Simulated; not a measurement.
The system is Te2Os.

```
Os Te
1.0
     0.00000    3.35547    3.35547
     3.35547    0.00000    3.35547
     3.35547    3.35547    0.00000
Os Te
1 2
Direct
  0.00000 0.00000 0.00000
  0.25000 0.25000 0.25000
  0.75000 0.75000 0.75000
```

The cell comes from a database or a generator and needn't be the stable form of this composition.

Base run:

```yaml
Program: an electronic-structure code
Functional: PBE
Potentials_or_basis: built-in PAW
Cutoff: 420 eV
Density_cutoff: 1680 eV
k_mesh: 7 × 7 × 7
Occupations: fermi-dirac, width 0.05 eV
Spin: no spin polarisation
```

Its results: band gap on the k mesh none (metal or under the smearing width); pressure -7.7 GPa.

**Question.** The run is repeated on the same cell with these changes: functional from PBE to BLYP. What comes out?

**Answer.** Band gap on the k mesh none (metal or under the smearing width); pressure -1.0 GPa.

BLYP binds less tightly than PBE, so the same cell stands under more pressure.

Caveats: the potentials were made for another functional, which shifts forces and pressure (some runs); the PAW data sets come from PBE, with cores solved anew for the run's functional, which leaves a small shift of forces and pressure (some runs).

Not every run made on this cell is shown here.

Wall time of the runs with 3 atoms in the input: PBE band structure, 7.5 s; BLYP band structure, 7.7 s. They ran on 2 threads of Arm Neoverse V1. The times give a sense of scale, and aren't a controlled comparison. The hosts were shared, and the program was a development build.
